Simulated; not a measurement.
TlCl (CsCl type), relaxed with r2SCAN, was run under altered settings. All numbers are computed, without spin polarisation but where a row says otherwise.

```
CELL_PARAMETERS angstrom
3.83883 0.00000 0.00000
0.00000 3.83883 0.00000
0.00000 0.00000 3.83883
ATOMIC_POSITIONS crystal
Tl 0.00000 0.00000 0.00000
Cl 0.50000 0.50000 0.50000
```

The base run's other keys:
```yaml
kpoints:
  mp_grid: { grid: [4, 4, 4] }
hamiltonian:
  xc: hse06
scf:
  occupations: { method: fixed }
  n_extra_bands: 4
```

It takes 11 iterations with 1141 plane waves at 420 eV and 10 k points, and leaves a mean stress of +0.94 GPa. The gap over this mesh is 2.848 eV. It ran on 4 threads of Arm Neoverse N1, on a shared host.

Outcomes, with energy and stress as changes against the base:

| setting | outcome | ΔF (meV/atom) | Δ mean stress (GPa) | gap on the mesh (eV) | iterations | wall time |
| --- | --- | --- | --- | --- | --- | --- |
| PBE hybrid, exx coeff 0.35, omega 0.3 1/Å | converged | – | -0.1 | 2.909 | 11 | 11 s |
| PBE hybrid, exx coeff 0.2, unscreened | converged | – | 0.0 | 3.213 | 11 | 9.6 s |
| PBE hybrid, exx coeff 0.15, omega 0.5 1/Å | converged | – | +0.2 | 2.286 | 9 | 9.9 s |
| scf.exx.max_outer_iter: 2 | converged | 0.0 | 0.0 | 2.848 | 14 | 10 s |
| hamiltonian.dispersion: d3bj | converged, warned | -330 | -0.8 | 2.848 | 11 | 10 s |

A dash marks a value that wasn't obtained or can't be compared. Stress is positive in compression. The base took 10 s.

- PBE hybrid, exx coeff 0.35, omega 0.3 1/Å. That is 35 % exact exchange, screened with ω = 0.3 1/Å, against HSE06's 25 % screened at 0.208 1/Å. The mean stress moves by -0.1 GPa and the gap on the mesh by +0.061 eV (to 2.909). Totals of different functionals aren't comparable.
- PBE hybrid, exx coeff 0.2, unscreened. That is 20 % exact exchange, at all ranges, against HSE06's 25 % screened at 0.208 1/Å. The mean stress moves by 0.0 GPa and the gap on the mesh by +0.365 eV (to 3.213). Totals of different functionals aren't comparable.
- PBE hybrid, exx coeff 0.15, omega 0.5 1/Å. That is 15 % exact exchange, screened with ω = 0.5 1/Å, against HSE06's 25 % screened at 0.208 1/Å. The mean stress moves by +0.2 GPa and the gap on the mesh by -0.562 eV (to 2.286). Totals of different functionals aren't comparable.
- hamiltonian.dispersion: d3bj. The free energy moves by -330 meV an atom, the mean stress by -0.8 GPa and the gap on the mesh by 0.000 eV (to 2.848). A pairwise correction adds to energy, forces and stress after the SCF and leaves the bands alone. Warned: dispersion switch in reach.

Within 1 meV an atom, 0.1 GPa and 0.005 eV of the base stay: scf.exx.max_outer_iter: 2.

Spin-orbit coupling is left out; in compounds of Pb, Bi, Tl or Hg it can lower a gap by up to about 1 eV, split its edges or invert the bands.

The stress of a hybrid is loosely converged in these runs.

The meshes of the hybrids are coarse, so their gaps aren't converged to the digits shown.
